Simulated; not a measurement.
Crystal: GaF.

```
CELL_PARAMETERS angstrom
0.00000 2.57696 2.57696
2.57696 0.00000 2.57696
2.57696 2.57696 0.00000
ATOMIC_POSITIONS crystal
Ga 0.25000 0.25000 0.25000
F 0.00000 0.00000 0.00000
```

The cell was built by a generator and needn't be a form met in nature.

```yaml
Program: an electronic-structure code
Task: relaxation of cell and atoms
Functional: PBE0
Potentials_or_basis: built-in PAW
Cutoff: "420 eV (not typed: the program's choice for these potentials)"
k_mesh: 5 × 5 × 5
Occupations: fermi-dirac, width 0.05 eV
Spin: no spin polarisation
```

At the start: volume 17.11 Å³/atom.

Task: How do energy, volume and symmetry change on relaxing?

Result: It ends after 11 steps and the volume is 22.83 Å³/atom (+33.4 %); space group F-43m (No. 216, to 0.05 Å).

Step by step:
| step | energy change (eV) | largest force (eV/Å) | volume (Å³) |
| --- | --- | --- | --- |
| 1 | 0.0000 | 0.0000 | 34.23 |
| 2 | -0.2891 | 0.0000 | 39.57 |
| 3 | -0.3279 | 0.0000 | 42.46 |
| 4 | -0.3280 | 0.0000 | 42.80 |
| 5 | -0.3783 | 0.0000 | 42.80 |
| 6 | -0.3900 | 0.0000 | 44.43 |
| 7 | -0.3908 | 0.0000 | 45.48 |
| 8 | -0.3906 | 0.0000 | 45.58 |
| 9 | -0.3952 | 0.0000 | 45.58 |
| 10 | -0.3952 | 0.0000 | 45.66 |
| 11 | -0.3952 | 0.0000 | 45.66 |

Final structure:
```
CELL_PARAMETERS angstrom
0.00000 2.83687 2.83687
2.83687 0.00000 2.83687
2.83687 2.83687 0.00000
ATOMIC_POSITIONS crystal
Ga 0.25000 0.25000 0.25000
F 0.00000 0.00000 0.00000
```

Caveat: the k mesh is coarse (spacing up to 0.42 Å⁻¹), so the values aren't converged, least of all with exact exchange; the volume moved by over 15 %; the plane-wave basis is chosen anew once the cell has moved, so the energies of steps on either side of that aren't comparable; the PAW data sets come from PBE, with cores solved anew for the run's functional, which leaves a small shift of forces and pressure.

Time and hardware: a run of the PBE0 cell relaxation behind this (2 atoms in its input) took 88 s of wall time on 2 threads of Arm Neoverse V2, with a peak memory of 0.87 GiB. Command: `dft run input.yaml --threads 2 --pin off --max-ram 5632MiB --backend cpu --events-out ev --progress --plain --runs-dir out`. The host was shared, so the time is rough. The program was a development build.
